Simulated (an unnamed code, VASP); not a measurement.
## Sr in VASP and in the unnamed code

The input INCAR:

```
SYSTEM = Sr
PREC = Accurate
ENCUT = 600
EDIFF = 1E-6
ISMEAR = -1
SIGMA = 0.1
LREAL = .FALSE.
LASPH = .TRUE.
NELM = 100
ALGO = Normal
ISIF = 3
LWAVE = .FALSE.
LCHARG = .FALSE.
IBRION = 2
NSW = 80
EDIFFG = -0.01
```

The input KPOINTS:

```
Automatic mesh
0
G
  7 7 7
  0 0 0
```

File POSCAR:

```
Sr
1.0
    0.0000000000      4.2364013364      4.2364013364
    4.2364013364      0.0000000000      4.2364013364
    4.2364013364      4.2364013364      0.0000000000
Sr
2
Direct
    0.1250000000      0.1250000000      0.1250000000
    0.8750000000      0.8750000000      0.8750000000
```

Input for the unnamed code:

```yaml
crystal:
  lattice:
    - [0.0, 4.2364013364, 4.2364013364]
    - [4.2364013364, 0.0, 4.2364013364]
    - [4.2364013364, 4.2364013364, 0.0]
  atoms:
    - { symbol: Sr, position: [0.125, 0.125, 0.125] }
    - { symbol: Sr, position: [0.875, 0.875, 0.875] }
hamiltonian:
  xc: lda
  pseudopotentials:
    kind: paw
    paw:
      Sr: "pseudopotentials/Sr.paw"
basis:
  ecutwfc: 420
  fft_grid_basis: typed
kpoints:
  mp_grid: { grid: [7, 7, 7], shift: [0, 0, 0] }
magnetization:
  spin_polarized: false
scf:
  occupations: { method: fermi_dirac, width: 0.1 }
relax:
  max_steps: 60
  f_tol: 0.01
  cell: {}
```

The cell was built by a generator and needn't be a form met in nature.

Alike in both runs: task relaxation of cell and atoms; functional LDA; k mesh 7 × 7 × 7; occupations fermi-dirac, width 0.1 eV; no spin polarisation.

```csv
,VASP,unnamed code
version,VASP 6.6.1,unnamed code
potentials or method,"VASP PAW LDA potentials, release 64 (Sr_sv)","plane waves (420 eV) with PAW, scalar-relativistic"
plane-wave cutoff (eV),600,420
valence electrons in the cell,20,20
```

The unnamed code gave:

* relaxed volume (Å³/atom): 97.63
* relaxed cell length with the largest relative difference (Å): 6.512
* energy change over the relaxation (meV/atom): -50

Task: What did VASP give for the same quantities?

Result: Relaxed volume (Å³/atom): 97.76; relaxed cell length with the largest relative difference (Å): 6.515; energy change over the relaxation (meV/atom): -49.

The unnamed code warned: «pseudo_functional_mismatch».

Caveats: the volume moved by over 15 %.

Time and hardware:

|  | VASP | unnamed code |
| --- | --- | --- |
| wall time | not given | 7.9 s |
| run on | 1 core | 2 threads |
| processor | Intel Xeon Platinum 8488C (Sapphire Rapids) | Intel Xeon Platinum 8259CL (Skylake/Cascade Lake) |
| launch command | `mpirun -np 1 vasp_std > vasp.out` | `dft run input.yaml --threads 2 --pin off --max-ram 5120MiB --backend cpu --events-out ev --progress --plain --runs-dir out` |

Each time is that of a single run on a host shared with other jobs, which can slow it. The unnamed code's time covers its whole relaxation, of 5 steps. The unnamed code was a development build. These times show the scale of the cost.
